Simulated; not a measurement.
An ordered 8-atom cell of ZnSnN2 on the wurtzite lattice (Pmc2_1), relaxed with r2SCAN. Space group Pmc2_1 (No. 26), orthorhombic; a = 3.375 Å, b = 5.821 Å, c = 5.472 Å in the conventional setting, 13.44 Å³ an atom. Zn has 4 N at 2.03–2.05 Å; Sn has 4 N at 2.07–2.08 Å; N has 2 Zn at 2.03–2.05 Å and 2 Sn at 2.07 Å; N has 2 Zn at 2.05 Å and 2 Sn at 2.07–2.08 Å.

4 runs of a plane-wave code on this cell differ in the functional (and in the settings that go with it). Levels are in eV from each run's valence top; v1 is the last filled band, c1 the first empty one.

Run A, mean stress 0.0 GPa (compression positive):

| point | v2 | v1 | c1 | c2 |
| --- | --- | --- | --- | --- |
| Γ | -0.02 | 0.00 | 0.47 | 3.02 |
| X | -1.65 | -1.35 | 4.53 | 5.25 |
| S | -1.34 | -0.70 | 3.80 | 4.56 |
| Y | -0.51 | -0.28 | 2.69 | 2.99 |

Run B, mean stress -0.7 GPa (compression positive):

| point | v2 | v1 | c1 | c2 |
| --- | --- | --- | --- | --- |
| Γ | -0.04 | 0.00 | 1.94 | 4.64 |
| X | -1.86 | -1.53 | 6.29 | 6.74 |
| S | -1.37 | -0.80 | 5.48 | 6.08 |
| Y | -0.57 | -0.39 | 4.28 | 4.59 |

Run C, mean stress -0.6 GPa (compression positive):

| point | v2 | v1 | c1 | c2 |
| --- | --- | --- | --- | --- |
| Γ | -0.02 | 0.00 | 1.30 | 3.93 |
| X | -1.82 | -1.49 | 5.55 | 6.03 |
| S | -1.34 | -0.77 | 4.75 | 5.37 |
| Y | -0.54 | -0.36 | 3.57 | 3.88 |

Run D, mean stress +4.8 GPa (compression positive):

| point | v2 | v1 | c1 | c2 |
| --- | --- | --- | --- | --- |
| Γ | -0.03 | 0.00 | 0.17 | 2.59 |
| X | -1.60 | -1.32 | 4.05 | 4.84 |
| S | -1.31 | -0.68 | 3.36 | 4.12 |
| Y | -0.49 | -0.26 | 2.33 | 2.63 |

Problem. Match the runs to PBE, r2SCAN, HSE06, PBE0.

Solution. A is r2SCAN, B is PBE0, C is HSE06, D is PBE. In order of the gap: PBE 0.17, r2SCAN 0.47, HSE06 1.30, PBE0 1.94 eV. The stress vanishes for r2SCAN, which relaxed the cell.

Spin-unpolarised throughout. Whether this structure exists isn't addressed.

Spin-orbit coupling is left out, which matters wherever the heavy atoms make up the band edges.

The program warns that its thresholds are loose for a hybrid's stress.

The meshes of the hybrids are coarse, so their gaps aren't converged to the digits shown.

Wall times with 8 atoms in the input: PBE band structure, 20 s on 2 threads; r2SCAN single point, 28 s on 2 threads; HSE06 single point, 50 s on one NVIDIA H100 GPU, with 2 threads; PBE0 single point, 54 s on one NVIDIA H100 GPU, with 2 threads; r2SCAN relaxation, 61 s on 2 threads; PBE relaxation, 70 s on 2 threads. They ran on 2 threads of AMD EPYC 7R13 (Zen 3), plus one NVIDIA H100 GPU for 2 of the runs. Launch command of the longest: `dft run input.yaml --threads 2 --pin off --max-ram 18432MiB --backend cpu --events-out ev --progress --plain --runs-dir out`. The times give a sense of scale, and aren't a controlled comparison. The hosts were shared with other jobs. The program was a development build.
